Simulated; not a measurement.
## Cell size: O started on a Si site in diamond Si, PBEsol

Calculated with an electronic-structure code (density functional theory, PAW, plane waves); no spin–orbit coupling unless a column names it. The same defect in supercells of different size, relaxed with PBEsol. Formation energies against the elements, Fermi level at the valence top; assumed dielectric constant 11.7. The cell of about 128 atoms has the shape of the primitive cell, so its k point is another point of the crystal's zone.

```tsv
charge	atoms	k point	without corrections (eV)	monopole (eV)	alignment (eV)	corrected (eV)	moment (μB)	wall time, shared host (relaxation)
0	64	(¼, ¼, ¼)	-0.75	0.00	0.00	-0.75	0 (no spin)	13 s on NVIDIA GB300
0	128	(¼, ¼, ¼)	-1.20	0.00	0.00	-1.20	0 (no spin)	35 s on NVIDIA GB300
0	216	(¼, ¼, ¼)	-0.80	0.00	0.00	-0.80	0 (no spin)	110 s on NVIDIA GB300
−1	64	(¼, ¼, ¼)	-0.32	0.16	0.00	-0.16	1.0	19 s on NVIDIA GB300
−1	128	(¼, ¼, ¼)	-0.71	0.13	0.02	-0.56	1.0	66 s on NVIDIA GB300
−1	216	(¼, ¼, ¼)	-0.33	0.11	0.00	-0.22	1.0	2.9 min on NVIDIA GB300
```

How far do the cells differ, before and after the corrections?

q = 0: 0.45 eV; q = −1: 0.39 eV before, 0.40 eV after. What remains can come from the overlap of the defect's states with their images, strain, the one k point and ends in slightly different structures.

The size dependence is not monotonic: the 64- and 216-atom cells nearly agree, while the 128-atom cell lies lower in both charge states. Because the neutral defect shows the same dip, image-charge electrostatics cannot be its main cause, and an extrapolation in inverse cell size would be unjustified. Most of the shift cancels between the charge states, so the acceptor level is steadier than either formation energy.

The negative neutral energies reflect the strength of polar Si–O bonds relative to elemental silicon and oxygen. They do not imply spontaneous incorporation, since silicon dioxide is the competing phase under oxygen-rich conditions. Oxygen in a silicon vacancy is known to move off-centre and bridge two silicon atoms, leaving the other two to form a weak bond. If the relaxation reached that structure, the added electron probably occupies the antibonding orbital of this Si–Si pair, consistent with the moment of 1.0 μB. The energies alone do not establish that the electron is localised there rather than in a conduction-band-like state.
